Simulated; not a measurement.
Method: r2SCAN, no spin polarisation; PAW, plane waves to 500 eV, 11×11×6 Γ-centred mesh, methfessel-paxton occupations (width 0.0913 eV), atoms fixed.

Computed maps in the lattice plane spanned by b (left to right, 3.68 Å, 11 points from zero) and c (bottom to top, 6.02 Å, 18 points from zero), 90° apart, at height 0.333 along a. The fields are smooth PAW ones with compensation charges, not the true ones near nuclei.

Valence density. Digits on a logarithmic scale: 0 up to 0.03 e/Å³, each further digit a factor of 1.6, 9 from 1.3 e/Å³ up:
```
45666654444
56788875434
57887886434
57862886433
57887875323
46788865312
35677754211
34678753211
35899964322
47999985433
57999985555
56999975565
65678755666
55455455666
54333345566
43322334555
43333333455
44444444455
```

ELF. Ten even steps from '0' (0.00) to '9' (0.97):
```
15777762000
48877886100
78832798301
78700588402
68732787301
57888886201
24677653000
11111111000
11245311101
11499621222
21499621354
41256312566
52111114677
63111125777
53211124565
11100111222
00011100000
01344420000
```

**Question.** The cell is ScCoS2. Which atoms lie within 0.2 Å of this plane, and where (fractions of b and c)?

**Answer.** S at (0.33, 0.78), Co at (0.33, 0.41). The whole cell:
```
S Co Sc
1.0
     1.84140    3.18940    0.00000
    -1.84140    3.18941    0.00000
     0.00000    0.00000    6.01553
S Co Sc
2 1 1
Direct
  0.33330 0.33340 0.77600
  0.66670 0.66660 0.25420
  0.33330 0.33340 0.41260
  0.00000 0.00000 0.00000
```

Origin: a known structure type with other elements, at an estimated volume, so it need not be a known compound. Caveats: no spin polarisation, so a magnetic state may lie lower; atoms or cell far from equilibrium.

Time and hardware: the run behind this (4 atoms in its input) needed 77 s on one thread (processor not recorded). The program was a development build.
